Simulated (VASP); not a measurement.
# Li2CO3 (P6_3/mcm) in VASP: notebook, part 2 of 2

VASP 6.6.1. Earlier steps stand in the parts before.

### Step 3. Electric field gradients, r2SCAN

POSCAR

```
Li2CO3
1.0
    4.4567991255      0.0000000000      0.0000000000
   -2.2283995627      3.8597012622      0.0000000000
    0.0000000000      0.0000000000      5.1254000000
Li C O
4 2 6
Direct
    0.3333333333      0.6666666667      0.0000000000
    0.6666666667      0.3333333333      0.5000000000
    0.6666666667      0.3333333333      0.0000000000
    0.3333333333      0.6666666667      0.5000000000
    0.0000000000      0.0000000000      0.2500000000
    0.0000000000      0.0000000000      0.7500000000
    0.2894329353      0.0000000000      0.2500000000
    0.2894329353      0.2894329353      0.7500000000
    0.0000000000      0.2894329353      0.2500000000
    0.7105670647      0.0000000000      0.7500000000
    0.7105670647      0.7105670647      0.2500000000
    0.0000000000      0.7105670647      0.7500000000
```

INCAR.step1

```
PREC     = Accurate       # precision mode
ENCUT    = 520            # plane-wave cutoff, eV
ISMEAR   = -1             # smearing method
SIGMA    = 0.02           # smearing width, eV
LREAL    = F              # projectors in reciprocal space
LASPH    = T              # aspherical terms in the spheres
NELM     = 60             # most SCF steps
NBANDS   = 40             # bands
GGA      = PE             # functional
ALGO     = Normal         # electronic algorithm
EDIFF    = 1E-4           # SCF threshold, eV
LWAVE    = T              # write WAVECAR
LCHARG   = F              # write CHGCAR
```

INCAR.step2

```
PREC     = Accurate       # precision mode
ENCUT    = 520            # plane-wave cutoff, eV
EDIFF    = 1E-8           # SCF threshold, eV
ISMEAR   = -1             # smearing method
SIGMA    = 0.02           # smearing width, eV
LREAL    = F              # projectors in reciprocal space
LASPH    = T              # aspherical terms in the spheres
NELM     = 60             # most SCF steps
ALGO     = Normal         # electronic algorithm
ISIF     = 2              # what is computed and relaxed
LWAVE    = F              # write WAVECAR
LCHARG   = F              # write CHGCAR
METAGGA  = R2SCAN         # meta-GGA
LMIXTAU  = T            
LEFG     = T            
NBANDS   = 40             # bands
ISTART   = 1
```

KPOINTS

```
Automatic mesh
0
Gamma
  5 5 4
```

Potentials or basis: VASP PAW PBE potentials, release 64 (Li_sv, C, O).

Launch:

```console
> cat potpaw_PBE.64/Li_sv/POTCAR potpaw_PBE.64/C/POTCAR potpaw_PBE.64/O/POTCAR > POTCAR
> cp INCAR.step1 INCAR
> mpirun -np 1 vasp_std > vasp.out
> cp INCAR.step2 INCAR
> mpirun -np 1 vasp_std > vasp.out
```

OUTCAR:

```text
PREC = Accurate
   ENCUT = 520
   EDIFF = 1E-8
   ISMEAR = -1
   LREAL = F
   LASPH = T
   NELM = 60
   ISIF = 2
   METAGGA = R2SCAN
   ISTART = 1

 ion  position               nearest neighbor table
   1  0.333  0.667  0.000-   7 2.04  12 2.04   9 2.04  10 2.04   8 2.04  11 2.04   4 2.56   4 2.56
                             3 2.57   3 2.57   3 2.57
   2  0.667  0.333  0.500-  10 2.04   9 2.04  12 2.04   7 2.04  11 2.04   8 2.04   3 2.56   3 2.56
                             4 2.57   4 2.57   4 2.57
   3  0.667  0.333  0.000-  10 2.04   9 2.04  12 2.04   7 2.04  11 2.04   8 2.04   2 2.56   2 2.56
                             1 2.57   1 2.57   1 2.57
   4  0.333  0.667  0.500-   7 2.04  12 2.04   9 2.04  10 2.04   8 2.04  11 2.04   1 2.56   1 2.56
                             2 2.57   2 2.57   2 2.57
   5  0.000  0.000  0.250-   9 1.29  11 1.29   7 1.29
   6  0.000  0.000  0.750-  12 1.29   8 1.29  10 1.29
   7  0.289  0.000  0.250-   5 1.29   4 2.04   1 2.04   2 2.04   3 2.04
   8  0.289  0.289  0.750-   6 1.29   4 2.04   1 2.04   2 2.04   3 2.04
   9  0.000  0.289  0.250-   5 1.29   3 2.04   2 2.04   4 2.04   1 2.04
  10  0.711  0.000  0.750-   6 1.29   3 2.04   2 2.04   4 2.04   1 2.04
  11  0.711  0.711  0.250-   5 1.29   3 2.04   2 2.04   4 2.04   1 2.04
  12  0.000  0.711  0.750-   6 1.29   4 2.04   1 2.04   2 2.04   3 2.04

  LATTYP: Found a hexagonal cell.
 ALAT       =     4.4567991255
 C/A-ratio  =     1.1500181758

  Lattice vectors:

 A1 = (   4.4567991255,   0.0000000000,   0.0000000000)
 A2 = (  -2.2283995627,   3.8597012622,   0.0000000000)
 A3 = (   0.0000000000,   0.0000000000,   5.1254000000)

Analysis of symmetry for initial positions (statically):
=====================================================================
 Subroutine PRICEL returns:
 Original cell was already a primitive cell.

 Routine SETGRP: Setting up the symmetry group for a
 hexagonal supercell.

 Subroutine GETGRP returns: Found 24 space group operations
 (whereof 12 operations were pure point group operations)
[... 857 lines left out ...]
      0.64497      1.11712      3.84405        -0.053995     -0.093521     -0.000000
     -0.64497      1.11712      1.28135         0.053995     -0.093521     -0.000000
      3.16685      0.00000      3.84405         0.107989      0.000000      0.000000
      1.58343      2.74258      1.28135         0.053995      0.093521     -0.000000
     -1.58343      2.74258      3.84405        -0.053995      0.093521     -0.000000
 -----------------------------------------------------------------------------------
    total drift:                                0.000000      0.000000     -0.000000

  FREE ENERGIE OF THE ION-ELECTRON SYSTEM (eV)
  ---------------------------------------------------
  free  energy   TOTEN  =       -88.8566674077 eV

  energy  without entropy=      -88.8566674077  energy(sigma->0) =      -88.85666741

 Electric field gradients (V/A^2)
---------------------------------------------------------------------
 ion       V_xx      V_yy      V_zz      V_xy      V_xz      V_yz
---------------------------------------------------------------------
   1       0.423     0.429    -0.853     0.005    -0.000    -0.000
   2       0.423     0.429    -0.853     0.005     0.000     0.000
   3       0.423     0.429    -0.853     0.005    -0.000    -0.000
   4       0.423     0.429    -0.853     0.005     0.000     0.000
   5     -21.970   -21.968    43.938     0.002    -0.000     0.000
   6     -21.970   -21.968    43.938     0.002    -0.000     0.000
   7     126.166  -129.872     3.706     0.003     0.000    -0.000
   8     -65.865    62.159     3.706   110.872     0.000    -0.000
   9     -65.865    62.159     3.706  -110.867     0.000     0.000
  10     126.166  -129.872     3.706     0.003    -0.000     0.000
  11     -65.865    62.159     3.706   110.872    -0.000    -0.000
  12     -65.865    62.159     3.706  -110.867    -0.000     0.000
---------------------------------------------------------------------

 Electric field gradients after diagonalization (V/A^2)
 (convention: |V_zz| > |V_xx| > |V_yy|)
----------------------------------------------------------------------
 ion       V_xx      V_yy      V_zz     asymmetry (V_yy - V_xx)/ V_zz
----------------------------------------------------------------------
   1       0.432     0.421    -0.853       0.013
   2       0.432     0.421    -0.853       0.013
   3       0.432     0.421    -0.853       0.013
   4       0.432     0.421    -0.853       0.013
   5     -21.971   -21.967    43.938       0.000
   6     -21.971   -21.967    43.938       0.000
   7     126.166     3.706  -129.872       0.943
   8     126.171     3.706  -129.877       0.943
   9     126.166     3.706  -129.872       0.943
  10     126.166     3.706  -129.872       0.943
  11     126.171     3.706  -129.877       0.943
  12     126.166     3.706  -129.872       0.943
----------------------------------------------------------------------

           NMR quadrupolar parameters

 Cq : quadrupolar parameter    Cq=e*Q*V_zz/h
 eta: asymmetry parameters     (V_yy - V_xx)/ V_zz
 Q  : nuclear electric quadrupole moment in mb (millibarn)
----------------------------------------------------------------------
 ion       Cq(MHz)       eta       Q (mb)
----------------------------------------------------------------------
   1      -0.002       0.013       1.000
   2      -0.002       0.013       1.000
   3      -0.002       0.013       1.000
   4      -0.002       0.013       1.000
   5       0.106       0.000       1.000
   6       0.106       0.000       1.000
   7      -0.314       0.943       1.000
   8      -0.314       0.943       1.000
   9      -0.314       0.943       1.000
  10      -0.314       0.943       1.000
  11      -0.314       0.943       1.000
  12      -0.314       0.943       1.000
----------------------------------------------------------------------
```

OUTCAR.step1:

```text
PREC = Accurate
   ENCUT = 520
   ISMEAR = -1
   LREAL = F
   LASPH = T
[... 900 lines left out ...]
     -0.64497      1.11712      1.28135        -0.130908      0.226740     -0.000000
      3.16685      0.00000      3.84405        -0.261817      0.000000     -0.000000
      1.58343      2.74258      1.28135        -0.130908     -0.226740     -0.000000
     -1.58343      2.74258      3.84405         0.130908     -0.226740      0.000000
 -----------------------------------------------------------------------------------
    total drift:                                0.000000      0.000000     -0.000000

  FREE ENERGIE OF THE ION-ELECTRON SYSTEM (eV)
  ---------------------------------------------------
  free  energy   TOTEN  =       -77.4696375237 eV

  energy  without entropy=      -77.4696375237  energy(sigma->0) =      -77.46963752
```

OSZICAR.step1:

```text
N       E                     dE             d eps       ncg     rms          rms(c)
DAV:   1     0.416251767727E+03    0.41625E+03   -0.29419E+04  1200   0.153E+03
DAV:   2    -0.473876330792E+02   -0.46364E+03   -0.44401E+03  1408   0.396E+02
DAV:   3    -0.815140059971E+02   -0.34126E+02   -0.33923E+02  1832   0.953E+01
DAV:   4    -0.841434547981E+02   -0.26294E+01   -0.26148E+01  1872   0.225E+01
DAV:   5    -0.842562424909E+02   -0.11279E+00   -0.11278E+00  1696   0.402E+00    0.171E+01
DAV:   6    -0.775166456491E+02    0.67396E+01   -0.21120E+01  1432   0.237E+01    0.622E+00
DAV:   7    -0.775119288243E+02    0.47168E-02   -0.16655E+00  1608   0.604E+00    0.367E+00
DAV:   8    -0.774743856124E+02    0.37543E-01   -0.39665E-01  1496   0.320E+00    0.888E-01
DAV:   9    -0.774681634108E+02    0.62222E-02   -0.62402E-02  1704   0.128E+00    0.283E-01
DAV:  10    -0.774694214230E+02   -0.12580E-02   -0.60726E-03  1592   0.396E-01    0.793E-02
DAV:  11    -0.774696254332E+02   -0.20401E-03   -0.34611E-04  1504   0.102E-01    0.236E-02
DAV:  12    -0.774696375237E+02   -0.12091E-04   -0.26310E-05   952   0.308E-02
   1 F= -.77469638E+02 E0= -.77469638E+02  d E =-.185910E-12
```

It took 2.8 min on 1 thread of Intel Xeon Platinum 8559C (Emerald Rapids), shared host; peak memory 0.23 GiB.

What came out:

```
Free energy            : -88.8567 eV
Largest force          : 0.108 eV/Å
Band gap on the k mesh : 4.34 eV, indirect (least direct gap 4.79 eV)
```

Forces in eV/Å, atoms in the order of the input:
```
Li   0.000  0.000  0.000
Li   0.000  0.000  0.000
Li   0.000  0.000  0.000
Li   0.000  0.000  0.000
C    0.000  0.000  0.000
C    0.000  0.000  0.000
O   -0.108  0.000  0.000
O   -0.054 -0.094  0.000
O    0.054 -0.094  0.000
O    0.108  0.000  0.000
O    0.054  0.094  0.000
O   -0.054  0.094  0.000
```

Levels at points of the mesh, in eV from the valence-band top:
```csv
k point,band 26,band 27,band 28,band 29,band 30,band 31
"(0.00, 0.00, 0.00)",-1.32,-1.19,-1.19,4.34,7.49,7.89
"(0.00, 0.00, 0.50)",-0.99,-0.99,-0.99,5.63,5.63,10.39
```

Electric field gradients, principal values (V/Å²):
```csv
atom,Vxx,Vyy,Vzz
1 Li,0.421,0.432,-0.853
2 Li,0.421,0.432,-0.853
3 Li,0.421,0.432,-0.853
4 Li,0.421,0.432,-0.853
5 C,-21.967,-21.971,43.938
6 C,-21.967,-21.971,43.938
7 O,3.706,126.166,-129.872
8 O,3.706,126.171,-129.877
9 O,3.706,126.166,-129.872
10 O,3.706,126.166,-129.872
11 O,3.706,126.171,-129.877
12 O,3.706,126.166,-129.872
```

Caveat: the PAW data sets were made with another functional, which shifts forces and pressure a little; an odd mesh through Γ misses points on the zone boundary, where band edges often lie.
